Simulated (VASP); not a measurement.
Wanted: the native input for a VASP 6.6.1 run.

| Property | Result |
| --- | --- |
| Task | work function |
| Functional | PBE |
| Potentials or basis | VASP PAW PBE potentials, release 64 (Si, Co) |
| Cutoff | 520 eV |
| k mesh | 10 × 10 × 1 |
| Occupations | methfessel-paxton, width 0.1 eV |
| Spin | no spin polarisation |
| Dipole correction | yes |
| Further INCAR settings | ALGO = Fast; EDIFF = 1e-06 |

The structure of CoSi2 lies in POSCAR:

```
CoSi2                                   
1.0
    3.8668983000      0.0000000000      0.0000000000
   -1.9334491000      3.3488322000      0.0000000000
    0.0000000000      0.0000000000     36.7943833900
  Si              Co            
     4     2
Direct
     0.0000000000000000    1.0000000000000000    0.4412630814121471
     0.3333330000000032    0.6666669999999968    0.4791819039567147
     0.6666669999999968    0.3333330000000032    0.5208180960432851
     0.0000000000000000    0.0000000000000000    0.5587369185878528
     0.6666669999999968    0.3333330000000032    0.4584518350190446
     0.3333330000000032    0.6666669999999968    0.5415481649809554
```

The cell was built by a generator and needn't be a form met in nature.

One way to write it, as run:

INCAR

```
SYSTEM = CoSi2
  PREC = Accurate
  ENCUT = 520
  EDIFF = 1E-6
  ISMEAR = 1
  SIGMA = 0.1
  LREAL = .False.
  LASPH = .True.
  NELM = 150
  ALGO = Fast
  ISIF = 2
  LWAVE = .False.
  LCHARG = .True.
  LDIPOL = .True.
  IDIPOL = 3
  DIPOL = 0.5 0.5 0.500
  GGA = PE
  LVHAR = .True.
  LVACPOTAV = .True.
  KPAR = 2
```

KPOINTS

```
Automatic mesh
0
Gamma
  10 10 1
  0 0 0
```

Potentials or basis: VASP PAW PBE potentials, release 64 (Si, Co).

Run with:

```console
$ cat potpaw_PBE.64/Si/POTCAR potpaw_PBE.64/Co/POTCAR > POTCAR
$ mpirun -np 2 vasp_std > vasp.out
```

Results of the run:

```
Largest force                   : 0.020 eV/Å
Band gap on the k mesh          : none (metal or under the smearing width)
Work function of the upper face : 5.12 eV
Work function of the lower face : 5.12 eV
```

It took 100 s on 2 MPI ranks on AMD EPYC 9R45 96-Core Processor (Zen 5) (shared host), peak memory 0.59 GiB a rank.
